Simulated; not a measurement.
Input and output of a single-point calculation on GaP built on the wurtzite prototype (a plane-wave code, PBE). The cell was relaxed with r2SCAN and then strained, so it isn't that functional's minimum.

Input (YAML):
```yaml
crystal:
  lattice:
    - [3.8421141792, 0.0, 0.0]
    - [-1.9210570896, 3.3273684835, 0.0]
    - [0.0, 0.0, 6.3369870889]
  atoms:
    - { symbol: Ga, position: [0.3333333333, 0.6666666667, 0.0005908131] }
    - { symbol: Ga, position: [0.6666666667, 0.3333333333, 0.5005908131] }
    - { symbol: P, position: [0.3333333333, 0.6666666667, 0.3744091869] }
    - { symbol: P, position: [0.6666666667, 0.3333333333, 0.8744091869] }
kpoints:
  mp_grid: { grid: [12, 12, 4] }
  band_path:
    path:
      - [0.0, 0.0, 0.0]
      - [0.5, 0.0, 0.0]
      - [0.3333333333, 0.3333333333, 0.0]
      - [0.0, 0.0, 0.5]
      - [0.5, 0.0, 0.5]
      - [0.3333333333, 0.3333333333, 0.5]
    npoints: 1
hamiltonian:
  xc: pbe
scf:
  occupations: { method: fermi_dirac, width: 0.02 }
  n_extra_bands: 5
output:
  forces: true
  stress: true
  eigenvalues: true
```

Command: `dft run input.yaml --threads 4 --pin off --max-ram 4608MiB --backend cpu --events-out ev --progress --plain --runs-dir out`. Wall time 5 s on 4 threads of Intel(R) Xeon(R) Processor @ 2.70GHz, with other jobs on the host, load about 0.7 per core; peak host memory 0.42 GiB.

Output, abridged:
```
Functional definition: PBE
Crystal: 4 atoms, lattice volume = 81.013 Å³
Basis set: ecut = 420 eV, 1581 PW (Γ)
Bands: 23, of which v1, the nominal top of the filled ones, is band 18 counted from 1 (17 counted from 0)
Symmetry: 12 space group operations
Space group: P63mc (ITA 186)
k-points: 57 of 576 (time reversal used)
SCF converged after 6 iterations
Free energy (F): -9079.064544 eV
Fermi energy:    7.869490 eV
--- Forces (eV/Å), atoms counted from 1 ---
  atom   1  Ga      0.00000      0.00000      0.00264
  atom   2  Ga      0.00000      0.00000      0.00264
  atom   3  P       0.00000      0.00000    -0.00265
  atom   4  P       0.00000      0.00000    -0.00265
--- Stress (GPa, compression-positive) ---
        2.454796       0.000000       0.000000
        0.000000       2.454796       0.000000
        0.000000       0.000000       2.356541
  P = ⅓ Tr σ = 2.4220 GPa (24.220 kbar)
```

bands.tsv, columns around the gap (it counts bands from 0):
```tsv
# k_distance	band_13	band_14	band_15	band_16	band_17	band_18	band_19	band_20	band_21
# fermi_ev = 7.869490
# [0, 0, 0] at k_distance = 0.000000
# [0.5, 0, 0] at k_distance = 0.944167
# [0.3333333333, 0.3333333333, 0] at k_distance = 1.489283
# [0, 0, 0.5] at k_distance = 2.686937
# [0.5, 0, 0.5] at k_distance = 3.631104
# [0.3333333333, 0.3333333333, 0.5] at k_distance = 4.176219
# levels_relative_to = fermi_ev
0.000	-1.932	-1.932	-0.879	-0.693	-0.693	0.678	1.140	2.958	2.958
0.944	-6.367	-4.892	-3.439	-3.162	-1.901	0.836	2.175	3.103	3.935
1.489	-6.820	-5.373	-3.815	-3.815	-3.567	1.525	4.277	4.277	6.130
2.687	-4.716	-1.393	-1.393	-1.393	-1.393	1.450	1.450	3.722	3.722
3.631	-7.403	-2.875	-2.875	-2.797	-2.797	0.996	0.996	2.342	2.342
4.176	-7.385	-4.651	-4.651	-2.439	-2.439	1.777	1.777	4.115	4.115
```
In order the rows are Γ, M, K, A, L, H.

The PBE gap is direct at Γ: 1.37 eV. The mean pressure is +2.42 GPa (compression positive), so PBE would enlarge the cell's volume.

The calculation is spin-unpolarised, and the structure need not be a phase that has been made.
